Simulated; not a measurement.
TePd:

```
CELL_PARAMETERS angstrom
4.03477 0.00000 0.00000
-2.01739 3.49422 0.00000
0.00000 0.00000 3.93774
ATOMIC_POSITIONS crystal
Pd 0.00000 0.00000 0.00000
Te 0.66667 0.33333 0.50000
```

Measurements of this composition are mostly on another form, of space group No. 194.

Base run:

* Program: an electronic-structure code
* Functional: LDA
* Potentials or basis: all-electron LAPW, scalar-relativistic
* Cutoff: 205 eV (chosen from the basis error)
* Basis error allowed: 0.001 eV/atom
* k mesh: 5 × 5 × 5
* Occupations: gaussian, width 0.05 eV
* Spin: collinear spin, program default start
* Hubbard terms: Pd d U = 4 eV

Its results: band gap on the k mesh none (metal or under the smearing width); pressure -15.7 GPa; net moment 0.00 μB per cell.

Q: The run is repeated on the same cell with these changes: functional from LDA to PBEsol. What comes out?

A: Band gap on the k mesh none (metal or under the smearing width); pressure -14.1 GPa; net moment 0.00 μB per cell.

PBEsol binds less tightly than LDA, so the same cell stands under more pressure.

Caveats: the k mesh is thin for a metal, which can move the energy by tens of meV per atom; U is the effective U less J, on atomic orbitals that reach past the spheres; the U is typed as a test and isn't derived for this compound.

Wall time of the runs with 2 atoms in the input: LDA+U single point, 22 s; PBEsol+U single point, 24 s. They ran on one thread of Arm Neoverse V1. Launch command: `dft run input.yaml --threads 1 --pin off --max-ram 3072MiB --backend cpu --events-out ev --progress --plain --runs-dir out`. Each time covers all that its run computed. The hosts were shared, so the times are rough. The program was a development build.
